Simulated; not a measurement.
A series in volume ratio on BaTe

All results are calculated. Plane-wave density functional theory, PAW datasets, Gaussian smearing 0.05 eV: equation of state, the given cell scaled in volume with shape and atoms relaxed at each volume.

The cell before it is scaled or strained (space group Fm-3m, No. 225):
```
CELL_PARAMETERS angstrom
0.00000 3.47090 3.47090
3.47090 0.00000 3.47090
3.47090 3.47090 0.00000
ATOMIC_POSITIONS crystal
Ba 0.50000 0.50000 0.50000
Te 0.00000 0.00000 0.00000
```

Settings of every row: paw set soft_2; functional PBEsol; spin treatment none; moment partition spheres; spin axis none; wave cutoff 420 eV; k mesh 8x8x8; symmetry use detected.

Atom hubbard u: 0 on all atoms.

Limits: no spin-orbit coupling, which can matter with elements this heavy.

| row | volume ratio | V (Å³/atom) | pressure (GPa) | energy above given cell (meV per atom) |
| --- | --- | --- | --- | --- |
| 1 | 0.96 | 40.141 | 1.428 | 7.15 |
| 2 | 0.98 | 40.978 | ? | ? |
| 3 | 1 | 41.814 | -0.005 | 0 |
| 4 | 1.02 | 42.65 | -0.613 | 1.64 |
| 5 | 1.04 | 43.487 | -1.158 | 6.29 |

Question: what pressure and energy above given cell should row 2 give?

Worked fit of pressure. Take u = (V_r/V)^(2/3) − 1 with V_r = 42.232 Å³ an atom, which is twice the finite (Eulerian) strain; such expansions in the strain, on which the Birch-Murnaghan equation of state is built, carry the rest volume and the bulk modulus. The shown rows have u = 0.03443, 0.00665, -0.00654, -0.01933. Least squares give pressure = −0.3174 + 46.079 × u + 134 × u² GPa; a straight line predicts inner rows, each left out in turn, worse (root mean square 0.059 against 2.3e-05 GPa). All shown rows lie on it to the printed digit. The pressure vanishes at u = 0.0068, or V = 41.81 Å³ an atom, and there the bulk modulus with shape and atoms relaxed is B = −V dP/dV = (2/3)(1 + u) dP/du = 32.1 GPa. The withheld row has u = 0.0203, so the fit gives −0.3174 + 46.079 × (0.0203) + 134 × (0.0203)² = 0.673 GPa.

The calculation gave 0.673 GPa. The fit meets it to the printed digit.

Worked fit of energy above given cell. Take u = (V_r/V)^(2/3) − 1 with V_r = 42.232 Å³ an atom, which is twice the finite (Eulerian) strain; such expansions in the strain, on which the Birch-Murnaghan equation of state is built, carry the rest volume and the bulk modulus. The shown rows have u = 0.03443, 0.00665, -0.00654, -0.01933. Least squares give energy above given cell = 0.422 − 124.27 × u + 9284.4 × u² meV per atom; a straight line predicts inner rows, each left out in turn, worse (root mean square 4.1 against 0.017 meV per atom). The rows lie off it by 0.00, -0.01, 0.01, 0.00. Its lowest point lies at u = 0.0067, or V = 41.81 Å³ an atom, and the curvature there gives the bulk modulus with shape and atoms relaxed, B = (4/9)(1 + u)² E″(u)/V = 32 GPa. The withheld row has u = 0.0203, so the fit gives 0.422 − 124.27 × (0.0203) + 9284.4 × (0.0203)² = 1.73 meV per atom.

The calculation gave 1.71 meV per atom. The fit lies 0.02 meV per atom (1.2 % of the value, 0.28 % of the column's range) above it; its largest miss of a shown row is 0.01 meV per atom.

Cost: 5 of the runs behind this (PBEsol single point; inputs of 2 atoms) took 1.7 to 6.5 s of wall time each (median 1.8 s), on 4 threads (processor not recorded). The program was a development build.
